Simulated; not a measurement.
PtAu, DFT, LDA, PAW with the program's default frozen-core files, scalar-relativistic, on 1 thread of Arm Neoverse V2 (shared host).

Command: `dft run input.yaml --threads 1 --pin off --max-ram 2048MiB --backend cpu --events-out ev --progress --plain --runs-dir out`

```yaml
crystal:
  lattice:
    - [2.3177111334, 0.0, 0.0]
    - [-1.1588555667, 2.0071967202, 0.0]
    - [0.0, 0.0, 3.8805994006]
  atoms:
    - { symbol: Pt, position: [0.6666666667, 0.3333333333, 0.0] }
    - { symbol: Au, position: [0.0, 0.0, 0.5] }
kpoints:
  mp_grid: { grid: [15, 15, 8] }
  band_path:
    path:
      - [0.0, 0.0, 0.0]
      - [0.5, 0.0, 0.0]
      - [0.3333333333, 0.3333333333, 0.0]
      - [0.0, 0.0, 0.0]
      - [0.0, 0.0, 0.5]
      - [0.5, 0.0, 0.5]
      - [0.3333333333, 0.3333333333, 0.5]
      - [0.0, 0.0, 0.5]
      - [0.5, 0.0, 0.5]
    npoints: 6
scf:
  occupations: { method: fermi_dirac, width: 0.05 }
hamiltonian:
  xc: lda
  pseudopotentials: { kind: paw }
output:
  forces: true
  stress: true
  eigenvalues: true
  efg: { contact_densities: true }
  populations: true
  write_density: true
  write_potential: true
  elf: true
  volumetric_format: npy
```

Question: How large is the problem that the program sets up?

Answer: 135 irreducible k-points, 337 plane waves at Γ, 23 bands.

Question: About how long does it take?

Answer: 8.5 s of wall time for 6 SCF iterations. Times on shared machines scatter by tens of per cent.
